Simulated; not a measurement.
# Settings compared: BaGaSiO

The input file (plane waves):

```yaml
crystal:
  lattice:
    - [2.185041, 3.784602, 0.0]
    - [-2.185041, 3.784602, 0.0]
    - [0.0, 0.0, 5.232222]
  atoms:
    - { symbol: Si, position: [0.3333, 0.3334, 0.4437] }
    - { symbol: Ba, position: [0.0, 0.0, 0.0] }
    - { symbol: Ga, position: [0.6667, 0.6666, 0.5432] }
    - { symbol: O, position: [0.6667, 0.6666, 0.873] }
  symmetry: { tolerance: 0.0003 }
kpoints:
  mp_grid: { grid: [5, 5, 4], shift: [0, 0, 0] }
magnetization:
  spin_polarized: false
scf:
  occupations: { method: methfessel_paxton, width: 0.108 }
hamiltonian:
  pseudopotentials: { kind: paw }
  xc: pbe
basis:
  ecutwfc: 420
output:
  forces: true
  stress: true
  eigenvalues: true
```

The command:

```bash
dft run input.yaml --threads 1 --pin off --max-ram 2560MiB --backend cpu --events-out ev --progress --plain --runs-dir out
```

Origin of the cell: a known structure type with other elements, at an estimated volume, so it need not be a known compound.

Output of this run (shortened):

```
Warning: the atoms were moved onto the symmetric positions of the space group found under crystal.symmetry.tolerance 3.0e-4 (fractional; no operation is sought that the atoms, as they stand i […]
Pseudopotentials: kind: paw
Pseudopotential: Si, paw, valence charge 4, recommended cutoff 420 eV (normal), Si.paw
Pseudopotential: Ba, paw, valence charge 10, recommended cutoff 420 eV (normal), Ba.paw
Pseudopotential: Ga, paw, valence charge 13, recommended cutoff 420 eV (normal), Ga.paw
Pseudopotential: O, paw, valence charge 6, recommended cutoff 420 eV (normal), O.paw
Functional definition: PBE
  exchange = pbe_x(kappa = kappa, mu = beta*pi^2/3)
  correlation = pbe_c(beta = beta)
Crystal: 4 atoms, lattice volume = 86.536 Å³
Basis set: ecut = 420 eV, 1715 PW (Γ), exchange–correlation on 60×60×72 points (8 copies of the dense FFT grid, shifted against one another)
Bands: 21, of which v1, the nominal top of the filled ones, is band 17 counted from 1 (16 counted from 0)
[… 11 lines left out …]
Initial density: superposition of atomic densities (neutral atoms: chi_scale 0, normalization atom), corrected by the library's trained network
Functional: x = pbe(κ = 0.804, μ = 0.219515), c = pbe(β = 0.066725)
SCF iter   1: F=—  HF=-10937.110689 eV  Δρ=2.72e-3  dr2=7.48e-3
SCF iter   2: F=—  HF=-10937.110547 eV  S|Δr|=    0.00e0  Δρ=1.54e-3  dr2=1.77e-3
SCF iter   3: F=—  HF=-10937.110510 eV  S|Δr|=    0.00e0  Δρ=7.67e-4  dr2=7.12e-4
SCF iter   4: F=—  HF=-10937.110489 eV  S|Δr|=    0.00e0  Δρ=1.89e-4  dr2=4.51e-5
SCF iter   5: F=—  HF=-10937.110486 eV  S|Δr|=    0.00e0  Δρ=7.66e-5  dr2=4.68e-6
SCF iter   6: F=—  HF=-10937.110486 eV  S|Δr|=    0.00e0  Δρ=4.66e-5  dr2=1.81e-6
SCF iter   7: F=—  HF=-10937.110485 eV  S|Δr|=    0.00e0  Δρ=1.36e-5  dr2=2.58e-7
SCF iter   8: F=-10937.110486 eV  HF=-10937.110486 eV  S|Δr|=    0.00e0  Δρ=3.34e-6  dr2=2.10e-8
SCF 1 converged in 8 iterations: F = -10937.110486 eV  dr2 = 2.10e-8
SCF converged after 8 iterations
Stability not checked: this state was not tested for a lower state beside it, because cold or Methfessel-Paxton smearing, or corrected tetrahedra, fill the levels in a way that the test cannot read (fill_not_monotonic; […]
Free energy (F): -10937.110486 eV
Harris-Foulkes:  -10937.110486 eV  (|F-HF|=2.84e-9)
Internal energy: -10937.102844 eV  (E = F + TS)
E sigma→0 (E₀):  -10937.108575 eV
Entropy (-TS):   -0.007642 eV (-1.910 meV/atom)
Fermi energy:    7.940073 eV
--- Per-component energies (eV) ---
  E_band       = -86.371795
  E_kinetic    = 501.371002
  E_local      = -3055.461564  (includes V_loc(G=0)·N_el)
  E_nonlocal   = 557.074789
  E_hartree    = 1365.953914
  E_xc         = -366.895151
  E_vxc        = -335.548989  (∫ρ·V_xc dr)
  E_paw        = -7885.834335  (= ΣΔE_a)
  E_vpaw       = -485.719065  (= ΣTr[D̂ρ^β])
  E_aug_tail   = 0.002334  (compensation charges beyond the density's cutoff)
  E_ewald      = -2053.313832
  E_smearing   = -0.007642  (= −TS)
  Σ components = -10937.110486   (vs F -10937.110486, Δ=0.00e0)
--- Forces (eV/Å), atoms counted from 1 ---
  atom   1  Si    -0.000000     0.000000    -0.190561
  atom   2  Ba     0.000000    -0.000000     0.044087
  atom   3  Ga    -0.000000    -0.000000    -3.162420
  atom   4  O      0.000000     0.000000     3.308848
  max |Σ_I F_I| component: 4.61e-5 eV/Å
--- Stress (GPa, compression-positive) ---
       -0.036460      -0.000000       0.000000
       -0.000000      -0.036460       0.000000
        0.000000       0.000000      14.919293
  P = ⅓ Tr σ = 4.9488 GPa (49.488 kbar)
```

The same input was run again with these changes:

1. `scf.occupations.method` methfessel_paxton → fermi_dirac; `scf.occupations.width` 0.108 → 0.001
2. `hamiltonian.xc` pbe → r2scan
3. `scf.algorithm` default → density_mixing; `crystal.symmetry` { tolerance: 0.0003 } → { detect: false }
4. `basis.xc_grid` default → 1; `scf.algorithm` default → direct_min

| run | end | SCF iterations | P (GPa) | max force component (eV/Å) | moment (μB) | ΔE(σ→0) (meV/atom) |
| --- | --- | --- | --- | --- | --- | --- |
| base | converged | 8 | 4.95 | 3.309 | – | 0 |
| 1 | converged | 7 | 4.89 | 3.312 | – | 0.58 |
| 2 | converged | 8 | 3.70 | 2.944 | – | – |
| 3 | converged | 8 | 4.95 | 3.309 | – | 0.00 |
| 4 | converged | 12 | 4.95 | 3.309 | – | -0.02 |

Energies are compared only where functional, datasets, charge and starting cell are the same.

Caveats of the base run: no moments, though an odd count or open d shells may carry them; the k mesh is coarse if the cell is a metal.

Run 2: the cutoff lies below the datasets' advice.

The base run ran for 4 s of wall time on 1 CPU thread(s) of a shared host, from the program's own first density.
